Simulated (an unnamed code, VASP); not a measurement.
# Al16H21Cl3O33 (hydroxylated alpha-Al2O3(0001) with 3 of its OH changed to Cl): VASP beside the unnamed code

One calculation is typed for both programs; each brings its own data sets. How far apart do they land? The cell is taken from a series of runs on this material, whose earlier steps may have relaxed, scaled, displaced or heated it; both programs get it as it stands.

Method: plane waves, with VASP 6.6.1 beside it; RPBE with D3(BJ), in the unnamed code.

## (1) Starting point

The cell holds 73 atoms: 16 Al, 33 O, 3 Cl and 21 H. Cell: a = 9.580 Å, b = 9.580 Å, c = 22.300 Å, α = 90.0°, β = 90.0°, γ = 120.0°. It derives from Al2O3 (hydroxylated alpha-Al2O3(0001)). As first built, before any earlier steps moved the atoms or strained the cell (in the runner's words): corundum (0001), 2 x 2 cells, three layers of O, the outer two all OH (lattice constants typed as starting values near PBE's), lower atoms held; 3 top OH groups nearest the cell's middle replaced by Cl, eased by MACE. Vacuum lies along c.

## (2) VASP: single point, RPBE with D3(BJ), pair 1

With cell and atoms fixed, the geometry can't cause a difference; cores, projectors, grids and the points listed under the comparison can.

Lines of VASP's logs that name or quote its potential files are left out.

The input, INCAR:

```
SYSTEM = Al16H21Cl3O33
PREC = Accurate
ENCUT = 520
EDIFF = 1E-06
NELM = 120
ISMEAR = -1
SIGMA = 0.025
LREAL = Auto
ALGO = Normal
GGA = RP
IVDW = 12
NBANDS = 200
LORBIT = 11
LWAVE = .FALSE.
LCHARG = .FALSE.
ISIF = 2
LASPH = .TRUE.
GGA_COMPAT = .FALSE.
EFERMI = MIDGAP
NCORE = 2
```

The input, POSCAR:

```
Al16H21Cl3O33
1.0
    9.5800000000      0.0000000000      0.0000000000
   -4.7900000000      8.2965200000      0.0000000000
    0.0000000000      0.0000000000     22.3000000000
Al O Cl H
16 33 3 21
Direct
    0.0046600000      0.9996700000      0.1450600000
    0.3390800000      0.1713000000      0.2279900000
    0.1724300000      0.3344700000      0.1296000000
    0.1738600000      0.3366200000      0.2442300000
    0.0072000000      0.5040200000      0.1434100000
    0.3290200000      0.6699900000      0.2272500000
    0.1806800000      0.8417700000      0.1301000000
    0.1735200000      0.8399500000      0.2439000000
    0.5093000000      0.0047800000      0.1435100000
    0.8449000000      0.1722000000      0.2284300000
    0.6721900000      0.3389200000      0.1289500000
    0.6712900000      0.3220700000      0.2437000000
    0.5026900000      0.5041700000      0.1444600000
    0.8465200000      0.6670300000      0.2238900000
    0.6754600000      0.8400300000      0.1284000000
    0.6726900000      0.8409100000      0.2454200000
    0.1602700000      0.9971300000      0.0889700000
    0.0068400000      0.1599200000      0.0907500000
    0.3459300000      0.3509900000      0.0885200000
    0.4942700000      0.1617800000      0.2805300000
    0.3265700000      0.3149200000      0.2835400000
    0.1828100000      0.0119700000      0.2797600000
    0.0181400000      0.3373200000      0.1836400000
    0.1733000000      0.1808300000      0.1851000000
    0.3291100000      0.4954300000      0.1868100000
    0.1596300000      0.4936300000      0.0878200000
    0.0216800000      0.6704600000      0.0869200000
    0.3514200000      0.8535900000      0.0894800000
    0.3282500000      0.8224700000      0.2813700000
    0.1713200000      0.5078600000      0.2785400000
    0.0171500000      0.8362400000      0.1860100000
    0.1692700000      0.6812000000      0.1846100000
    0.3284800000      0.9943800000      0.1850300000
    0.6638400000      0.0001500000      0.0896100000
    0.5103600000      0.1652800000      0.0895900000
    0.8434000000      0.3540000000      0.0865200000
    0.0012300000      0.1835600000      0.2820100000
    0.8368700000      0.3211300000      0.2799000000
    0.6795800000      0.0154400000      0.2793100000
    0.5209800000      0.3398200000      0.1871500000
    0.6751200000      0.1824700000      0.1841900000
    0.8263000000      0.4925200000      0.1842500000
    0.6570700000      0.4980900000      0.0875200000
    0.5079300000      0.6672700000      0.0914000000
    0.8466500000      0.8477700000      0.0892100000
    0.9975500000      0.6717500000      0.2783400000
    0.5178800000      0.8316900000      0.1879200000
    0.6736800000      0.6788400000      0.1929900000
    0.8288400000      0.9873900000      0.1879000000
    0.4922600000      0.6699000000      0.3131800000
    0.8542200000      0.8534500000      0.3165200000
    0.6778100000      0.4925800000      0.3140600000
    0.1007200000      0.9521100000      0.0521400000
    0.0272200000      0.1362200000      0.0506200000
    0.3456300000      0.2483400000      0.0878900000
    0.4857700000      0.1990400000      0.3200000000
    0.4262700000      0.4145400000      0.2928100000
    0.2071600000      0.0355300000      0.3217000000
    0.1122600000      0.4521700000      0.0489000000
    0.0738300000      0.6651600000      0.0504100000
    0.3578200000      0.7547600000      0.0872000000
    0.4303400000      0.9244600000      0.2847700000
    0.2077800000      0.5347000000      0.3195600000
    0.7692300000      0.0985400000      0.0872600000
    0.5290700000      0.1315200000      0.0508900000
    0.8534500000      0.4100800000      0.0491900000
    0.0026400000      0.0836900000      0.2893300000
    0.9390000000      0.4222600000      0.2837500000
    0.7208200000      0.0409200000      0.3198700000
    0.5922200000      0.4557300000      0.0515200000
    0.5164100000      0.6479300000      0.0493900000
    0.8409700000      0.7428200000      0.0878000000
    0.9689000000      0.6828800000      0.3189600000
```

The input, KPOINTS:

```
Automatic mesh
0
Gamma
1 1 1
0 0 0
```

Potentials, in the order of the species: Al, O, Cl and H (PBE family, release 64).

On the command line:

```console
$ mpirun -np 8 vasp_gam
```

Numbers of over 12 decimals in the logs are rounded to 6 here.

Output:

```text
[banner, memory and clock lines left out]
running    8 mpi-ranks, on    1 nodes
[...]
|                                                                             |
|               ----> ADVICE to this user running VASP <----                  |
|                                                                             |
|     You enforced a specific xc type in the INCAR file but a different       |
|     [... a line on the potential file left out ...]
|     I HOPE YOU KNOW WHAT YOU ARE DOING!                                     |
|                                                                             |

 LDA part: xc-table for (Slater+PW92), standard interpolation
 POSCAR, INCAR and KPOINTS ok, starting setup
[...]
entering main loop
       N       E                     dE             d eps       ncg     rms          rms(c)
DAV:   1     0.276955146650E+04    0.27696E+04   -0.14508E+05   432   0.125E+03
DAV:   2    -0.839980455824E+02   -0.28535E+04   -0.27431E+04   512   0.313E+02
DAV:   3    -0.467997251971E+03   -0.38400E+03   -0.38203E+03   496   0.120E+02
DAV:   4    -0.477473287398E+03   -0.94760E+01   -0.94493E+01   480   0.218E+01
[...]
DAV:  28    -0.426291082564E+03   -0.34168E-05   -0.85259E-08   272   0.995E-04    0.357E-04
DAV:  29    -0.426291083870E+03   -0.13062E-05   -0.12448E-07   304   0.903E-04    0.426E-04
DAV:  30    -0.426291084095E+03   -0.22495E-06   -0.19157E-08   328   0.602E-04
   1 F= -.46332089E+03 E0= -.46332089E+03  d E =0.000000E+00
```

From OUTCAR (step 2):

```text
  FREE ENERGIE OF THE ION-ELECTRON SYSTEM (eV)
  ---------------------------------------------------
  free  energy   TOTEN  =      -463.3208862238 eV

  energy  without entropy=     -463.3208862238  energy(sigma->0) =     -463.32088622
```

## (3) the unnamed code: single point, RPBE with D3(BJ), pair 1

The unnamed code runs on its default PAW (the set named soft_2) files.

The same cell, functional, mesh and smearing now go to the unnamed code, which takes its cutoff from its data sets.

The input, input.yaml:

```yaml
crystal:
  lattice:
    - [9.58, 0.0, 0.0]
    - [-4.79, 8.29652, 0.0]
    - [0.0, 0.0, 22.3]
  atoms:
    - { symbol: Al, position: [0.00466, 0.99967, 0.14506] }
    - { symbol: Al, position: [0.33908, 0.1713, 0.22799] }
    - { symbol: Al, position: [0.17243, 0.33447, 0.1296] }
    - { symbol: Al, position: [0.17386, 0.33662, 0.24423] }
    - { symbol: O, position: [0.16027, 0.99713, 0.08897] }
    - { symbol: O, position: [0.00684, 0.15992, 0.09075] }
    - { symbol: O, position: [0.34593, 0.35099, 0.08852] }
    - { symbol: O, position: [0.49427, 0.16178, 0.28053] }
    - { symbol: O, position: [0.32657, 0.31492, 0.28354] }
    - { symbol: O, position: [0.18281, 0.01197, 0.27976] }
    - { symbol: O, position: [0.01814, 0.33732, 0.18364] }
    - { symbol: O, position: [0.1733, 0.18083, 0.1851] }
    - { symbol: O, position: [0.32911, 0.49543, 0.18681] }
    - { symbol: Al, position: [0.0072, 0.50402, 0.14341] }
    - { symbol: Al, position: [0.32902, 0.66999, 0.22725] }
    - { symbol: Al, position: [0.18068, 0.84177, 0.1301] }
    - { symbol: Al, position: [0.17352, 0.83995, 0.2439] }
    - { symbol: O, position: [0.15963, 0.49363, 0.08782] }
    - { symbol: O, position: [0.02168, 0.67046, 0.08692] }
    - { symbol: O, position: [0.35142, 0.85359, 0.08948] }
    - { symbol: Cl, position: [0.49226, 0.6699, 0.31318] }
    - { symbol: O, position: [0.32825, 0.82247, 0.28137] }
    - { symbol: O, position: [0.17132, 0.50786, 0.27854] }
    - { symbol: O, position: [0.01715, 0.83624, 0.18601] }
    - { symbol: O, position: [0.16927, 0.6812, 0.18461] }
    - { symbol: O, position: [0.32848, 0.99438, 0.18503] }
    - { symbol: Al, position: [0.5093, 0.00478, 0.14351] }
    - { symbol: Al, position: [0.8449, 0.1722, 0.22843] }
    - { symbol: Al, position: [0.67219, 0.33892, 0.12895] }
    - { symbol: Al, position: [0.67129, 0.32207, 0.2437] }
    - { symbol: O, position: [0.66384, 0.00015, 0.08961] }
    - { symbol: O, position: [0.51036, 0.16528, 0.08959] }
    - { symbol: O, position: [0.8434, 0.354, 0.08652] }
    - { symbol: O, position: [0.00123, 0.18356, 0.28201] }
    - { symbol: O, position: [0.83687, 0.32113, 0.2799] }
    - { symbol: O, position: [0.67958, 0.01544, 0.27931] }
    - { symbol: O, position: [0.52098, 0.33982, 0.18715] }
    - { symbol: O, position: [0.67512, 0.18247, 0.18419] }
    - { symbol: O, position: [0.8263, 0.49252, 0.18425] }
    - { symbol: Al, position: [0.50269, 0.50417, 0.14446] }
    - { symbol: Al, position: [0.84652, 0.66703, 0.22389] }
    - { symbol: Al, position: [0.67546, 0.84003, 0.1284] }
    - { symbol: Al, position: [0.67269, 0.84091, 0.24542] }
    - { symbol: O, position: [0.65707, 0.49809, 0.08752] }
    - { symbol: O, position: [0.50793, 0.66727, 0.0914] }
    - { symbol: O, position: [0.84665, 0.84777, 0.08921] }
    - { symbol: O, position: [0.99755, 0.67175, 0.27834] }
    - { symbol: Cl, position: [0.85422, 0.85345, 0.31652] }
    - { symbol: Cl, position: [0.67781, 0.49258, 0.31406] }
    - { symbol: O, position: [0.51788, 0.83169, 0.18792] }
    - { symbol: O, position: [0.67368, 0.67884, 0.19299] }
    - { symbol: O, position: [0.82884, 0.98739, 0.1879] }
    - { symbol: H, position: [0.10072, 0.95211, 0.05214] }
    - { symbol: H, position: [0.02722, 0.13622, 0.05062] }
    - { symbol: H, position: [0.34563, 0.24834, 0.08789] }
    - { symbol: H, position: [0.48577, 0.19904, 0.32] }
    - { symbol: H, position: [0.42627, 0.41454, 0.29281] }
    - { symbol: H, position: [0.20716, 0.03553, 0.3217] }
    - { symbol: H, position: [0.11226, 0.45217, 0.0489] }
    - { symbol: H, position: [0.07383, 0.66516, 0.05041] }
    - { symbol: H, position: [0.35782, 0.75476, 0.0872] }
    - { symbol: H, position: [0.43034, 0.92446, 0.28477] }
    - { symbol: H, position: [0.20778, 0.5347, 0.31956] }
    - { symbol: H, position: [0.76923, 0.09854, 0.08726] }
    - { symbol: H, position: [0.52907, 0.13152, 0.05089] }
    - { symbol: H, position: [0.85345, 0.41008, 0.04919] }
    - { symbol: H, position: [0.00264, 0.08369, 0.28933] }
    - { symbol: H, position: [0.939, 0.42226, 0.28375] }
    - { symbol: H, position: [0.72082, 0.04092, 0.31987] }
    - { symbol: H, position: [0.59222, 0.45573, 0.05152] }
    - { symbol: H, position: [0.51641, 0.64793, 0.04939] }
    - { symbol: H, position: [0.84097, 0.74282, 0.0878] }
    - { symbol: H, position: [0.9689, 0.68288, 0.31896] }
kpoints:
  mp_grid: { grid: [1, 1, 1] }
hamiltonian:
  xc: rpbe
  dispersion: d3bj
scf:
  occupations: { method: fermi_dirac, width: 0.025 }
output:
  forces: true
```

On the command line:

```console
$ dft run input.yaml --threads 4 --pin off --max-ram 8192MiB --backend cpu --events-out ev --progress --plain --runs-dir out
```

Output:

```text
Engine: dft, aarch64-unknown-linux-gnu
Pseudopotentials: kind: paw
Pseudopotential: Al, paw, valence charge 3, recommended cutoff 420 eV (normal), Al.paw
Pseudopotential: O, paw, valence charge 6, recommended cutoff 420 eV (normal), O.paw
Pseudopotential: Cl, paw, valence charge 7, recommended cutoff 420 eV (normal), Cl.paw
Pseudopotential: H, paw, valence charge 1, recommended cutoff 420 eV (normal), H.paw
Functional definition: RPBE
  parameter kappa = 0.804
  parameter beta = 0.066725
  exchange = rpbe_x(kappa = kappa, mu = beta*pi^2/3)
  correlation = pbe_c(beta = beta)
Crystal: 73 atoms, lattice volume = 1772.419 Å³
Basis set: ecut = 420 eV, 34605 PW (Γ), exchange–correlation on 144×144×300 points (8 copies of the dense FFT grid, shifted against one another)
Bands: 217, of which v1, the nominal top of the filled ones, is band 144 counted from 1 (143 counted from 0)
Symmetry: 1 space group operations
Space group: P1 (ITA 1), of the structure as read, at distance tolerance 1.2e-4 Å
k-points: 1
Non-local potential: Al, projectors of the file, l = 0: 2, l = 1: 2, l = 2: 1
Non-local potential: O, projectors of the file, l = 0: 2, l = 1: 2, l = 2: 1
Non-local potential: Cl, projectors of the file, l = 0: 2, l = 1: 2, l = 2: 2
Non-local potential: H, projectors of the file, l = 0: 2, l = 1: 1
PAW form: soft (Blöchl's): semilocal exchange-correlation on the pseudo side does not see the compensation charge
PAW frozen core: Al, regenerated for the run's functional, and the local potential with it (the file was generated under x = pbe(κ = 0.804, μ = 0.219515), c = pbe(β = 0.066725))
PAW frozen core: O, regenerated for the run's functional, and the local potential with it (the file was generated under x = pbe(κ = 0.804, μ = 0.219515), c = pbe(β = 0.066725))
PAW frozen core: Cl, regenerated for the run's functional, and the local potential with it (the file was generated under x = pbe(κ = 0.804, μ = 0.219515), c = pbe(β = 0.066725))
PAW one-centre angular grid: Al, 110 points (default); XC on 64 Gauss nodes
PAW one-centre angular grid: O, 110 points (default); XC on 64 Gauss nodes
PAW one-centre angular grid: Cl, 110 points (default); XC on 64 Gauss nodes
PAW one-centre angular grid: H, 110 points (default); XC on 64 Gauss nodes
Initial density: superposition of atomic densities (neutral atoms: chi_scale 0, normalization atom), corrected by the library's trained network
Initial wavefunctions: pseudopotential atomic-orbital guess
Functional: x = rpbe, c = pbe(β = 0.066725)
SCF iter   1: F=—  HF=-31111.589316 eV  |F-HF|=—  |Δ(HF+E_count)|=         —  Δρ=2.73e-3  dr2=2.01e-1  ethr=1.77e-3  ⟨swp⟩=8.0  Hψ=1180  notcnv=0  defer=22
preconditioner: auto → Resta (q_TF=auto, 2.015 Å⁻¹)  ε∞=1.9  [insulator: Δε(μ)=3.844 eV  Ē_g=15.417 eV  σ=0.025 eV  W_gap=1.00  n_scr=224 (ndim 8)  ℏωp=15.0 eV  f_vac=0.645  D(μ)=0.00/eV (n_scr^D=0)  ε∞_Penn≈1.9  vacuum switching on, ρ_ref=1.7e-2 e/Å³]
SCF iter   2: F=—  HF=-31111.539200 eV  |F-HF|=—  |Δ(HF+E_count)|=   5.01e-2  Δρ=1.40e-3  dr2=2.12e-2  ethr=6.96e-5  ⟨swp⟩=4.0  Hψ=393  notcnv=0  defer=68
SCF iter   3: F=—  HF=-31111.538939 eV  |F-HF|=—  |Δ(HF+E_count)|=   2.61e-4  Δρ=5.24e-4  dr2=3.70e-3  ethr=7.34e-6  ⟨swp⟩=3.0  Hψ=267  notcnv=0  defer=17
automatic band count: iteration 3 solves 166 bands in place of 217: the levels show a gap, and the empty bands left out lie too high to hold charge; the band table lists the bands solved (type scf.n_extra_bands for more)
SCF iter   4: F=—  HF=-31111.539669 eV  |F-HF|=—  |Δ(HF+E_count)|=   7.30e-4  Δρ=1.94e-4  dr2=4.19e-4  ethr=1.29e-6  ⟨swp⟩=4.0  Hψ=408  notcnv=0  defer=17
SCF iter   5: F=—  HF=-31111.539760 eV  |F-HF|=—  |Δ(HF+E_count)|=   9.10e-5  Δρ=5.65e-5  dr2=4.50e-5  ethr=1.45e-7  ⟨swp⟩=2.0  Hψ=289  notcnv=0  defer=17
SCF iter   6: F=—  HF=-31111.539514 eV  |F-HF|=—  |Δ(HF+E_count)|=   2.46e-4  Δρ=1.68e-5  dr2=3.61e-6  ethr=1.56e-8  ⟨swp⟩=2.0  Hψ=295  notcnv=0  defer=17
SCF iter   7: F=—  HF=-31111.539517 eV  |F-HF|=—  |Δ(HF+E_count)|=   3.05e-6  Δρ=7.32e-6  dr2=6.67e-7  ethr=1.25e-9  ⟨swp⟩=3.0  Hψ=316  notcnv=0  defer=17
SCF iter   8: F=-31111.539518 eV  HF=-31111.539517 eV  |F-HF|=7.65e-8  |Δ(HF+E_count)|=   7.52e-7  Δρ=2.01e-6  dr2=4.36e-8  ethr=3.47e-11  ⟨swp⟩=3.0  Hψ=736  notcnv=0
SCF 1 converged in 8 iterations: F = -31111.539518 eV  dr2 = 4.36e-8
  greatest PAW one-centre occupation: 0.917 electrons in one spin orbital (limit 2), on the Cl atom at site 48 (counted from 0), in its partial waves of l = 0
SCF converged after 8 iterations
Free energy (F): -31111.539518 eV
Harris-Foulkes:  -31111.539517 eV  (|F-HF|=7.65e-8)
Internal energy: -31111.539518 eV  (E = F + TS)
E sigma→0 (E₀):  -31111.539518 eV
Fermi energy:    0.107027 eV
--- Per-component energies (eV) ---
  E_band       = -2569.454392
  E_kinetic    = 7123.351606
  E_local      = -189522.589991  (includes V_loc(G=0)·N_el)
  E_nonlocal   = 1822.795228
  E_hartree    = 91751.681888
  E_xc         = -3644.697339
  E_vxc        = -4249.572055  (∫ρ·V_xc dr)
  E_paw        = -14807.296011  (= ΣΔE_a)
  E_vpaw       = -1246.856207  (= ΣTr[D̂ρ^β])
  E_aug_tail   = 0.057156  (compensation charges beyond the density's cutoff)
  E_ewald      = 76203.279813
  E_disp       = -37.030165  (pairwise vdW)
  E_core_change = -1.091703  (= ΣΔE_core)
  E_smearing   = -0.000000  (= −TS)
  E_closure    = -0.000000  (closes the sum)
  Σ components = -31111.539518   (vs F -31111.539518, Δ=0.00e0)
--- Forces (eV/Å), atoms counted from 1 ---
  atom   1  Al     0.11537805     0.41568912     0.24114569
  atom   2  Al     0.02063936     0.04544442    -0.43022846
  atom   3  Al    -0.05957715    -0.11013566     0.32105641
  atom   4  Al     0.03906516     0.05134598    -0.51009576
  atom   5  O      0.00744354     0.06260722    -0.14341456
  atom   6  O     -0.13251922    -0.06111617    -0.23151380
  atom   7  O      0.16357581    -0.09603876    -0.03350447
  atom   8  O     -0.01352726    -0.05509289     0.09933322
  atom   9  O      0.12631886     0.15989085     0.09940007
  atom  10  O     -0.09023151     0.02486138     0.09516303
  atom  11  O     -0.02664487    -0.00749133     0.02103063
  atom  12  O      0.00576301    -0.02140235     0.00394292
  atom  13  O      0.00484133     0.02062660     0.02266989
  atom  14  Al     0.08058226    -0.16002429     0.10191835
  atom  15  Al     0.12883806     0.01439655    -0.35899133
  atom  16  Al     0.02615611    -0.03389435    -0.03279065
  atom  17  Al    -0.05552009     0.03419064    -0.48132184
  atom  18  O      0.09429437     0.20960776    -0.24027968
  atom  19  O     -0.21108012    -0.06961896    -0.17168235
  atom  20  O      0.30103356    -0.24084086    -0.08664893
  atom  21  Cl     0.04227446    -0.01340003    -0.30269129
  atom  22  O      0.14515675     0.13825068     0.09051698
  atom  23  O     -0.05847845     0.08561147     0.09346291
  atom  24  O     -0.00928504     0.01127868    -0.00808789
[...]
atom  66  H     -0.01687016    -0.00300293     0.28868147
  atom  67  H     -0.08219403     0.09858194    -0.11235097
  atom  68  H     -0.08255302    -0.12799298    -0.10716192
  atom  69  H      0.00680893    -0.03998605    -0.15045496
  atom  70  H      0.02166078     0.02944376     0.27145275
  atom  71  H      0.12174357     0.02670438     0.25353460
  atom  72  H     -0.07234035     0.19568520     0.00573881
  atom  73  H     -0.00794162     0.01480887    -0.14045911
  max |Σ_I F_I| component: 6.20e-5 eV/Å
```

It took 7.7 s on 4 threads of Arm Neoverse V2, shared host; peak memory 1.6 GiB.

The column dr2 measures how far the density is from self-consistency, as an energy; F and HF (Harris–Foulkes) agree once it is small.

## (4) Side by side

Known differences besides the potentials themselves: the cutoff is 420 eV in the unnamed code and 520 eV in VASP (PREC = Accurate, projectors in real space); the unnamed code makes its cores anew for this functional, VASP keeps those of its PBE data sets. Total energies have different zeros and are not compared.

Compared:

```tsv
quantity	unnamed code	VASP	difference
gap on the k mesh (eV)	3.563	3.561	+0.002
```

Forces on 10 of the 73 atoms, those with the largest forces and the largest differences (eV/Å; atoms numbered as in POSCAR):

```tsv
atom	unnamed code x, y, z	VASP x, y, z
Al1	0.115, 0.416, 0.241	0.108, 0.423, 0.255
Al4	0.039, 0.051, -0.510	0.018, 0.057, -0.495
Al8	-0.056, 0.034, -0.481	-0.066, 0.016, -0.479
Al10	0.053, -0.058, -0.499	0.038, -0.052, -0.492
Al11	-0.099, -0.262, 0.405	-0.095, -0.269, 0.419
Al13	0.101, -0.276, 0.673	0.079, -0.257, 0.679
Al15	0.022, 0.239, 0.632	-0.005, 0.243, 0.609
O18	-0.133, -0.061, -0.232	-0.125, -0.028, -0.120
O44	0.091, -0.025, 0.272	0.124, 0.001, 0.386
H60	-0.059, 0.000, 0.234	-0.009, -0.007, 0.128
```

The forces differ by 46 meV/Å r.m.s., which is 30.8 % of the r.m.s. force of 0.149 eV/Å (both taken over all components). A gap on the mesh is an upper bound, since the band edges may lie between its points. Where the cell holds vacuum, a pressure given here is an average over it and none of the material.

(Part 1 of 3 ends here.)

[Lines on the potential files, build, host, timing and source positions are cut from VASP's logs without a mark.]

[Logs are printed without paths, hosts, clocks, repeated set-up lines and the standing remarks that a program may print on its own settings, such as how far it seeks lower states.]

[Hosts, paths, dates, database ids (printed as entryN), source tags and the programs' standing remarks are cut or masked in the printed files.]

[VASP runs that did not converge can be left out without a line of their own.]
